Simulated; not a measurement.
Crystal: MnAl, CsCl type, 2 atoms in the cell.

These are results of HSE06, plane waves, PAW datasets (generated soft set 1) (development build), not measurements.

Cutoff 420 eV; exchange singularity: regularized; k-mesh 4×4×4 Γ-centred; Fermi–Dirac smearing of 0.1 eV; no spin polarisation.

The fit to the energies gives V₀ = 11.723 Å³/atom (a₀ = 2.862 Å), B₀ = 204 GPa, B₀′ = 4.57.

Q: What pressure does the program print at V = 13.214 Å³/atom, and how far above the lowest computed point (V = 11.690 Å³/atom) does the energy lie?

A: -18.66 GPa and 96.60 meV/atom. All points:

```tsv
V (Å³/atom)	a (Å)	E − E(min) (meV/atom)	P (GPa)
11.690	2.8594	0.00	0.50
12.071	2.8902	6.23	-5.56
12.452	2.9203	25.63	-10.71
12.833	2.9498	56.58	-15.00
13.214	2.9787	96.60	-18.66
```

The stress includes the program's correction for the finite plane-wave basis.

The k-mesh is coarse, so these values belong to this mesh and can lie far from the converged ones. This cubic structure is a model: it isn't the usual form of the substance at ambient conditions, and such phases are metastable or hypothetical. Spin polarisation is left out, and a magnetic state may lie lower.
